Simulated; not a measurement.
# Photoemission of Si(111) with SiH2F on 25 % of the top atoms and H on the rest, part 2 of 4

Aim: core-level components, unfolded bands and work function of Si(111) with SiH2F on 25 % of the top atoms and H on the rest.

DFT, PBE, plane-wave PAW, scalar-relativistic; PAW set soft_1.

So far, gap on the k-mesh (eV): step 2 (relaxation) 1.13.

## (3) Layer-resolved bands, DOS and potential

This is the main run. States are solved along the surface zone's path and weighed by where they lie along the normal, since photoemission sees the top layers. The cell holds 4 small cells, so the bands are unfolded.

input.yaml

```yaml
crystal:
  lattice:
    - [7.6791796437, 0.0, 0.0]
    - [3.8395898218, 6.6503646517, 0.0]
    - [0.0, 0.0, 25.2181769138]
  atoms:
    - { symbol: F, position: [0.1049809806, 0.1109249652, 0.7340940158] }
    - { symbol: H, position: [0.784395678, 0.0974496603, 0.7312885901] }
    - { symbol: H, position: [0.1055541292, 0.7831293028, 0.7311355838] }
    - { symbol: Si, position: [-0.0052314281, -0.0062570835, 0.7104765868] }
    - { symbol: H, position: [0.500193168, -0.0008158522, 0.6757792518] }
    - { symbol: H, position: [-0.0010314064, 0.5007458346, 0.6758007909] }
    - { symbol: H, position: [0.5002280915, 0.4998832621, 0.6757881157] }
    - { symbol: Si, position: [-0.0001006742, -2.64556e-05, 0.617020442] }
    - { symbol: Si, position: [0.4999539384, -0.000231966, 0.6161885019] }
    - { symbol: Si, position: [-0.0003171882, 0.5000460271, 0.6162088754] }
    - { symbol: Si, position: [0.4996543293, 0.4998639717, 0.6161559856] }
    - { symbol: Si, position: [0.8331514752, 0.3331431781, 0.5856068362] }
    - { symbol: Si, position: [0.333026564, 0.3331229591, 0.5856225794] }
    - { symbol: Si, position: [0.833275125, 0.8333329257, 0.58542106] }
    - { symbol: Si, position: [0.3329992119, 0.8333099544, 0.5855606752] }
    - { symbol: Si, position: [0.8333674202, 0.3331974176, 0.4918993085] }
    - { symbol: Si, position: [0.3332547924, 0.3332927185, 0.4919306423] }
    - { symbol: Si, position: [0.8334112251, 0.8334645531, 0.491776216] }
    - { symbol: Si, position: [0.3331908359, 0.8333638937, 0.4918729587] }
    - { symbol: Si, position: [0.1666513427, 0.1666599835, 0.4601747494] }
    - { symbol: Si, position: [0.666509821, 0.1668062288, 0.460157459] }
    - { symbol: Si, position: [0.1667532847, 0.6665331205, 0.4601534136] }
    - { symbol: Si, position: [0.6666570134, 0.6666480535, 0.460230314] }
    - { symbol: Si, position: [0.166666667, 0.166666667, 0.366551199] }
    - { symbol: Si, position: [0.666666667, 0.166666667, 0.366551199] }
    - { symbol: Si, position: [0.166666667, 0.666666667, 0.366551199] }
    - { symbol: Si, position: [0.666666667, 0.666666667, 0.366551199] }
    - { symbol: Si, position: [0.0, 0.0, 0.335472307] }
    - { symbol: Si, position: [0.5, 0.0, 0.335472307] }
    - { symbol: Si, position: [0.0, 0.5, 0.335472307] }
    - { symbol: Si, position: [0.5, 0.5, 0.335472307] }
    - { symbol: H, position: [0.0, 0.0, 0.277577559] }
    - { symbol: H, position: [0.5, 0.0, 0.277577559] }
    - { symbol: H, position: [0.0, 0.5, 0.277577559] }
    - { symbol: H, position: [0.5, 0.5, 0.277577559] }
kpoints:
  mp_grid: { grid: [3, 3, 1] }
scf:
  occupations: { method: fermi_dirac, width: 0.02 }
  n_extra_bands: 38
hamiltonian:
  xc: pbe
  pseudopotentials: { kind: paw, paw: { folder: soft_1 } }
output:
  forces: true
  write_potential: true
  volumetric_format: []
  dos:
    projected:
      site_lists:
        adsorbate: [3, 0, 1, 2, 4, 5, 6]
        layer_1: [7, 8, 9, 10]
        layer_2: [11, 12, 13, 14]
        layer_3: [15, 16, 17, 18]
        middle: [19, 20, 21, 22]
        other_layers: [23, 24, 25, 26, 27, 28, 29, 30, 31, 32, 33, 34]
    de: 0.05
    e_range: [-30, 12]
    method: { smearing: { sigma: 0.12, scheme: gaussian } }
  eigenstates:
    kpoints:
      - [0.33333333, -0.33333333, 0.0]
      - [0.25, -0.375, 0.0]
      - [0.16666667, -0.41666667, 0.0]
      - [0.08333333, -0.45833333, 0.0]
      - [0.0, 0.5, 0.0]
      - [-0.08333333, 0.45833333, 0.0]
      # [... 29 more points ...]
      - [0.25, 0.5, 0.0]
      - [0.29166667, -0.41666667, 0.0]
    e_range: [-8.0, 6.0]
    unfold:
      supercell_matrix: [[2, 0, 0], [0, 2, 0], [0, 0, 1]]
      layers:
        axis: 3
        edges: [0.118962, 0.357654, 0.418143, 0.593529, 0.646401, 0.892707]
efield:
  axis: 3
  dipole_correction: true
```

Started as:

```
dft run input.yaml --threads 8 --pin off --max-ram 22528MiB --backend cpu --events-out ev --progress --plain --runs-dir out
```

Numbers of over 12 decimals in the logs are rounded to 6 here.

Log:

```text
[...]
Crystal: 35 atoms, lattice volume = 1287.876 Å³
Basis set: ecut = 420 eV, 25063 PW (Γ), exchange–correlation on 108×108×360 points (8 copies of the dense FFT grid, shifted against one another)
Bands: 96, of which v1, the nominal top of the filled ones, is band 58 counted from 1 (57 counted from 0)
Symmetry: 1 space group operations
[...]
k-points: 5 of 9 (time reversal used)
[...]
SCF iter   1: F=—  HF=-16852.002744 eV  |F-HF|=—  |Δ(HF+E_count)|=         —  Δρ=4.15e-2  dr2=1.93e1  ethr=3.10e-3  p=-0.000 e·Å  D=-2.84e-7 V/Å  ΔV_dip=0.00 eV  dr2_dipole=1.04e-3  V_vac-E_F(+/−)=6.29/6.29 eV  ⟨swp⟩=9.6  Hψ=3109  notcnv=0  defer=49
[...]
SCF iter  11: F=-16846.454207 eV  HF=-16846.454207 eV  |F-HF|=1.21e-8  |Δ(HF+E_count)|=   1.94e-7  Δρ=8.65e-7  dr2=1.28e-8  ethr=8.62e-11  p=-0.103 e·Å  D=-1.45e-2 V/Å  ΔV_dip=0.36 eV  dr2_dipole=6.52e-12  V_vac-E_F(+/−)=4.49/4.13 eV  ⟨swp⟩=27.0  Hψ=5545  notcnv=0
SCF 1 converged in 11 iterations: F = -16846.454207 eV  dr2 = 1.28e-8
[...]
NSCF: frozen V_eff on 37 k-points
efield: sawtooth ramp at fractional position 0.9558 (kept from the solve that this one continues, or follows in the run), width 0.1000; the density the first Hamiltonian is built on has a dipole p = -0.103 e·Å; the dipole correction subtracts the counter field D = -1.45e-2 V/Å, which shifts the + side's vacuum level by +0.36 eV against the − side's; the planar-averaged density in the ramp window peaks in size at 1.3e-6 e/Å³
[...]
SCF converged after 11 iterations
Free energy (F): -16846.454207 eV
[...]
Internal energy: -16846.454207 eV  (E = F + TS)
E sigma→0 (E₀):  -16846.454207 eV
Fermi energy:    0.143217 eV
Dipole field:    D = -0.014475 V/Å  (p = -0.103021 e·Å, saw-weighted, corrected)
Work function:   Φ+ = 4.4942 eV   Φ− = 4.1292 eV
[...]
--- Forces (eV/Å), atoms counted from 1 ---
  atom   1  F     -0.01261327    -0.00731722    -0.00137735
  atom   2  H      0.00854364    -0.00108486    -0.00162790
  atom   3  H      0.00035077     0.01853680    -0.00589307
  atom   4  Si     0.01027280    -0.00494207     0.01529596
  atom   5  H      0.00182787    -0.00011520    -0.00111205
  atom   6  H      0.00127571    -0.00035743    -0.00236894
  atom   7  H     -0.00326633     0.00083677    -0.00188075
  atom   8  Si    -0.00713788    -0.00480260    -0.00423833
  atom   9  Si    -0.00101490    -0.00203910     0.00076245
  atom  10  Si    -0.00138791     0.00316306     0.00165312
  atom  11  Si     0.00415430    -0.00161781     0.00165497
  atom  12  Si    -0.00032182     0.00147600    -0.00409990
  atom  13  Si     0.00047727     0.00074804     0.00320025
  atom  14  Si    -0.00184919    -0.00173150     0.00042550
  atom  15  Si     0.00234125    -0.00051664     0.00034831
  atom  16  Si     0.00011791    -0.00075470     0.00099562
  atom  17  Si     0.00019729     0.00021886     0.00019754
  atom  18  Si     0.00060788     0.00074704    -0.00014297
  atom  19  Si    -0.00090581    -0.00052327    -0.00013007
  atom  20  Si    -0.00054638     0.00059180    -0.00055688
  atom  21  Si     0.00061840    -0.00029559    -0.00010378
  atom  22  Si     0.00033142     0.00076509    -0.00008939
  atom  23  Si    -0.00016951    -0.00047741    -0.00236794
  atom  24  Si    -0.00051496     0.00012666    -0.07360707
  atom  25  Si    -0.00138232     0.00279010    -0.07668062
  atom  26  Si     0.00089344    -0.00244224    -0.07749325
  atom  27  Si    -0.00079134    -0.00090964    -0.06582544
  atom  28  Si     0.00033668     0.00010180     0.84933844
  atom  29  Si     0.00039387     0.00187711     0.84865616
  atom  30  Si     0.00186247    -0.00051855     0.84811370
  atom  31  Si    -0.00211870    -0.00135387     0.84626546
  atom  32  H     -0.00039593    -0.00016852    -0.77388847
  atom  33  H     -0.00024065    -0.00031743    -0.77434424
  atom  34  H     -0.00042216    -0.00009731    -0.77439596
  atom  35  H      0.00046718     0.00039858    -0.77466326
  max |Σ_I F_I| component: 1.99e-5 eV/Å
--- Band table (eV; the first three rows and the last of 5) ---
  k-point 0: bands = [... 54 lower, -0.8681, -0.8654, -0.4210, -0.4194, 0.7109, 0.7127, 0.7226, 1.1515, ... 34 higher]
  k-point 1: bands = [... 54 lower, -1.5387, -1.4607, -1.3672, -0.8211, 0.8550, 1.4603, 1.4936, 1.5642, ... 34 higher]
  k-point 2: bands = [... 54 lower, -1.5387, -1.4608, -1.3673, -0.8211, 0.8553, 1.4588, 1.4933, 1.5644, ... 34 higher]
  k-point 4: bands = [... 54 lower, -2.3403, -1.5948, -1.5719, -1.4523, 1.9130, 2.0107, 2.0567, 2.1921, ... 34 higher]
```

The job ended after 2.7 min (8 threads of Arm Neoverse V2, shared host; peak memory 6.8 GiB).

This step gave:

```
Fermi energy                                                        : 0.1432 eV
zero of energy                                                      : valence-band maximum
share of occupied states in no projected shell                      : 0.012 of the occupied states in the window
upper vacuum level less the lowest empty level (Kohn–Sham affinity) : 3.926 eV
```

A(k,E), total over k along the path and E. Zero: valence-band maximum.

Ten even steps from '0' (0.10 eV⁻¹) to '9' (6.04 eV⁻¹), each cell a mean:
```
223555456633233575332222112432
333466764464445774333322213433
111245666679998644322333444311
112211245666666532221122235311
443333334455445433232111232244
122111000012332122233444332221
000000000000100001222233310000
000000000000000000001111000000
000000000001211000000000000000
000000000135653210000000000000
000000113456776432211000000000
000112234554235554433322210000
122112443320001333333444332221
332345433200000132223333333333
233443233111111123222223344332
445433322111111122322222234444
444322210000000001222222223344
111011100000000000121000000011
000121111111111111112100000000
112222221122222222222211111111
332211222111111112212233333333
111111000000000000011121111111
```
Columns: k along the path (Å⁻¹) from 0 to 2.58; rows upwards: E (eV) from -7.14 to 5.03.

A(k,E), top over k along the path and E. Zero: valence-band maximum.

Ten even steps from '0' (0.014 eV⁻¹) to '9' (0.735 eV⁻¹), each cell a mean:
```
344444456777777877654444444543
665554454567776664444333223456
333345554444444333333333444333
122222223333333322222222233211
432233322222122211121111111234
122211000001110011111211111111
000000000000000000000111110000
000000000000000000000000000000
000000000000000000000000000000
000000000000000000000000000000
000000011111111110000000000000
000011111221111222211110000000
111111111110000111111112111111
222233222111111112222111122222
544333222223333323333333333445
655554444455555554456677777666
333332221111111112223333333333
222112212222222222222222222222
333333444444444444444333333333
888899999999999999999988888888
333334444444444455443333333333
000111111111221111111111111000
```
Columns: k along the path (Å⁻¹) from 0 to 2.58; rows upwards: E (eV) from -7.14 to 5.03.

A(k,E), middle over k along the path and E. Zero: valence-band maximum.

Ten even steps from '_' (0.04 eV⁻¹) to '@' (2.32 eV⁻¹), each cell a mean:
```
....==++==++====++**::......::==**--::::::..........::--::..
::::::==####%%**----++--::::==****==------------::..------::
____..::==**##########@@@@@@%%##++==--::::------==++----..__
....::::::::::==++**##%%%%%%##**==::--::..::::::::--**--....
++++==--======++++**##**++++**++------==--......::------++++
::::::::......____....--====::::----::--==++========::::::::
________________________....______::::--::----====::..______
______________________________________....::::::..__________
______________________..::::..______________________________
__________________::==++****==--::..________________________
____________..::--==**##%%%%##==------::....________________
______..::::::==++****++--==**##**======--------::..________
::::::::..::++++====--..____::--====================----::::
====----++**++--==--__________::--------==========----======
::----====--::----..__________..::--::::::------==++==----::
::--------::--::::................::::............::------::
====--::::..::::__________________..::..............::--====
......__..::..______________________..::________________....
______..::....______________________....::__________________
____::::....__________________________....::..______________
==----....................................::------==========
::::........__________________________..::::::::::......::::
```
Columns: k along the path (Å⁻¹) from 0 to 2.58; rows upwards: E (eV) from -7.14 to 5.03.

A(k,E), bottom over k along the path and E. Zero: valence-band maximum.

Ten even steps from '_' (0.02 eV⁻¹) to '@' (1.60 eV⁻¹), each cell a mean:
```
::::::--==++==++****--::::::::==##++==--::::::::....::----::
--------==++**++==++##++====**%%##==----::::::::....::------
......::--==++++++++**@@@@@@%%++----::..::::::::------::....
__............--====++==========::................::--::..__
::::....::::::::::--==----------::::::::::......::::....::::
........______________..::::......::::::----------::........
____________________________________........::::::..________
____________________________________________________________
______________________......________________________________
__________________..::==++==--::..__________________________
______________..::--==++====++==--::....____________________
________......--------::....------------::::::::..__________
............----::::..______..::::....::----------::........
::::..::--==--::::..__________..::::............::::::::::::
::::::----::::--::..____________..--::..........::::----::::
======--::----......................::::::::::::::::--======
====----::......____________________..::::::--------------==
..________..__________________________..__________________..
________..................................__________________
______......................................________________
............................................::::::::::::....
....__......____________________________............__......
```
Columns: k along the path (Å⁻¹) from 0 to 2.58; rows upwards: E (eV) from -7.14 to 5.03.

Peaks of A(k,E) at the labelled points: for each region the eleven nearest the zero at most, each over 6 % of that point's highest, less those above the energy where the solved bands run out; weight and spread sum the levels within three half widths or 0.3 eV, so near peaks share levels. Peaks of the spectral function, the first 40 of 113 rows:

```
point  weight on  E (eV)  A (1/eV)  weight near the peak  rms spread of levels (eV)
    K      total   -6.58     3.322                 2.226                      0.161
    K      total   -5.76     1.051                 0.613                      0.142
    K      total   -3.94     3.876                 3.875                      0.268
    K      total   -2.94     1.932                 1.303                      0.226
    K      total   -2.28     3.562                 2.134                      0.045
    K      total    2.44     4.093                 2.957                      0.095
    K      total    4.44      3.09                 2.525                      0.177
    K        top   -5.74     0.749                 0.589                      0.141
    K        top   -5.02     0.241                 0.118                      0.209
    K        top   -3.58     0.525                 0.485                      0.248
    K        top   -2.94     0.419                 0.377                      0.245
    K        top   -2.26     0.235                  0.14                       0.13
    K        top   -1.06     0.047                 0.017                      0.031
    K        top    2.42     0.448                 0.323                      0.103
    K        top    4.38     0.608                 0.531                      0.203
    K     middle   -6.58     1.798                 1.134                      0.051
    K     middle   -4.34     1.186                 1.084                      0.189
    K     middle   -4.02     1.088                 1.271                      0.274
    K     middle   -2.92     0.795                 0.468                      0.197
    K     middle   -2.28     1.814                 1.101                      0.033
    K     middle    2.44     1.999                  1.43                       0.09
    K     middle    4.44     0.911                 0.717                      0.167
    K     bottom   -6.56     0.539                 0.331                      0.012
    K     bottom    -3.9     1.079                 0.988                      0.242
    K     bottom   -2.28     0.579                 0.334                      0.022
    K     bottom    2.46     0.654                 0.475                      0.099
    K     bottom    4.42     0.804                 0.662                      0.176
    Γ      total    -3.5     1.502                  0.93                      0.146
    Γ      total    -2.8     0.831                 0.392                      0.064
    Γ      total   -0.86     4.751                 4.918                      0.242
    Γ      total   -0.46     4.573                 5.993                      0.346
    Γ      total   -0.02      4.05                 3.994                      0.223
    Γ      total     1.9     2.445                 2.042                      0.181
    Γ      total    2.22     2.754                 3.021                      0.301
    Γ      total     2.6     2.898                 4.065                      0.372
    Γ      total    3.12     4.522                 8.128                      0.375
    Γ      total    3.64     8.322                  6.77                      0.237
    Γ      total     4.3     2.547                 2.347                      0.357
    Γ        top   -5.02     0.368                 0.172                          0
    Γ        top    -3.5      0.54                 0.366                      0.171
```

The DOS has structure finer than the step of the table below, so its rows give means over 2 eV, whole bins alone (the curve runs from -26.6 to 4.84 eV). Peaks (eV: height): total -6.6: 30.2, -1.7: 26.0, 3.6: 30.7, 4.2: 42.4; Si 3p -2.3: 23.5, -1.7: 23.6, 3.6: 19.1, 4.2: 22.5; Si 3s -9.8: 7.94, -9.5: 8.81, -9.0: 9.58, -6.6: 12.4; H 1s -6.6: 2.09, -6.0: 2.07, -4.1: 3.32, -3.6: 4.22; F 2p -8.7: 1.22, -5.8: 8.03, -5.0: 1.28.

The DOS by E, zero at the valence-band maximum; means over each step; values in states/eV/cell:

```
E (eV)  total   Si 3p   Si 3s     H 1s     F 2p     F 2s
   -24  0.999  0.0685  0.0437  0.00141   0.0128    0.869
   -22      0       0       0        0        0        0
   -20      0       0       0        0        0        0
   -18      0       0       0        0        0        0
   -16      0       0       0        0        0        0
   -14      0       0       0        0        0        0
   -12  0.797  0.0984   0.674   0.0158   2.6e-4   1.1e-4
   -10   7.69    1.76    5.43    0.313    0.102   0.0192
    -8   6.39    1.76    3.79    0.509    0.250   0.0285
    -6   10.8    4.24    3.34     1.07     1.95  0.00867
    -4   12.2    8.64    1.05     1.90    0.403   4.8e-4
    -2   17.0    15.2   0.593    0.830   0.0805   5.6e-4
     0   2.29    2.19  0.0186   0.0265  0.00279   5.8e-5
     2   11.2    6.27    2.64    0.390   0.0191   0.0116
```

This run's widths, added to any smearing of the DOS itself: Gaussian 0.3 eV, Lorentzian 0.05 eV plus 0.08 an eV of depth. The intensity by binding energy, zero at the valence-band maximum; values in % of the maximum within 13 eV:

```
binding energy (eV)  21.2 eV  150 eV  1486.7 eV  5950 eV  9251.7 eV
                 -1    0.823   0.532       1.20    0.887      0.854
                  0     1.83    1.47       3.94     1.76       1.51
                  1     17.3    9.31       22.9     8.44       6.85
                  2     22.3    13.4       37.0     17.5       15.4
                  3     52.6    19.0       38.0     20.1       18.3
                  4     57.6    19.2       35.2     22.9       21.6
                  5     43.6    34.6       37.5     30.2       29.6
                  6     86.7    83.0       75.0     60.7       59.9
                  7     22.1    16.2       55.6     54.8       54.9
                  8     18.0    13.8       61.6     61.2       61.2
                  9     22.7    19.4       99.0     98.2       98.1
                 10     10.6    8.79       73.2     76.3       76.7
                 11     4.28    3.81       39.6     42.3       42.7
                 12        -    1.50       12.3     13.0       13.1
                 13        -   0.864       4.99     4.97       4.97
                 14        -   0.652       3.07     2.88       2.85
                 15        -   0.565       2.30     2.01       1.97
                 16        -   0.542       1.97     1.59       1.53
                 17        -   0.568       1.89     1.40       1.32
                 18        -   0.646       2.00     1.35       1.25
                 19        -   0.797       2.35     1.45       1.31
                 20        -    1.07       3.06     1.75       1.55
                 21        -    1.61       4.48     2.42       2.09
                 22        -    2.77       7.60     3.95       3.36
                 23        -    5.83       15.9     8.03       6.78
                 24        -    14.8       40.1     20.1       16.9
                 25        -    19.3       52.3     26.1       22.0
                 26        -    8.15       22.1     11.1       9.34
```

(Continued in part 3 of 4.)

[Logs are printed without paths, hosts, clocks, repeated set-up lines and the standing remarks that a program may print on its own settings, such as how far it seeks lower states.]

[Hosts, paths, dates, database ids (printed as entryN), source tags and the programs' standing remarks are cut or masked in the printed files.]

[Maps of the electrostatic potential energy from the program leave out the sawtooth potential of an applied field or a dipole correction, so their vacuum need not be flat; work functions include it.]
